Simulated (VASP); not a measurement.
Crystal: AlP.

```
CELL_PARAMETERS angstrom
3.55923 0.00000 0.00000
0.00000 3.55923 0.00000
0.00000 0.00000 3.55923
ATOMIC_POSITIONS crystal
Al 0.50000 0.50000 0.50000
P 0.00000 0.00000 0.00000
```

The cell was built by a generator and needn't be a form met in nature.

```yaml
Program: VASP 6.6.1
Task: relaxation of cell and atoms
Functional: PBEsol
Potentials_or_basis: VASP PAW PBE potentials, release 64 (Al, P)
Cutoff: 600 eV
k_mesh: 8 × 8 × 8
Occupations: fermi-dirac, width 0.05 eV
Spin: no spin polarisation
```

At the start: pressure -16.4 GPa; volume 22.54 Å³/atom.

**Question.** How do energy, volume and symmetry change on relaxing?

**Answer.** Over 5 steps the energy falls by 594.0 meV/atom and the volume is 14.77 Å³/atom (-34.5 %); space group Pm-3m (No. 221, to 0.05 Å).

Step by step:
```
step  energy change (eV)  largest force (eV/Å)  pressure (GPa)  volume (Å³)
   1              0.0000                0.0000          -16.41        45.09
   2             -1.1460                0.0000           -6.00        31.64
   3             -1.1876                0.0000           -0.62        29.70
   4             -1.1879                0.0000            0.26        29.44
   5             -1.1880                0.0000           -0.10        29.54
```

Final structure:
```
Al P
1.0
     3.09140    0.00000    0.00000
     0.00000    3.09140    0.00000
     0.00000    0.00000    3.09140
Al P
1 1
Direct
  0.50000 0.50000 0.50000
  0.00000 0.00000 0.00000
```

Caveat: the volume moved by over 15 % at a fixed basis, so the end points are rough; the PAW data sets were made with another functional, which shifts forces and pressure a little.

Cost: the PBEsol cell relaxation behind this (2 atoms in its input) took 16 s on one MPI rank of Intel Xeon 6975P-C (Granite Rapids). The command was `mpirun -np 1 vasp_std > vasp.out`. The host was shared, so the time is rough.
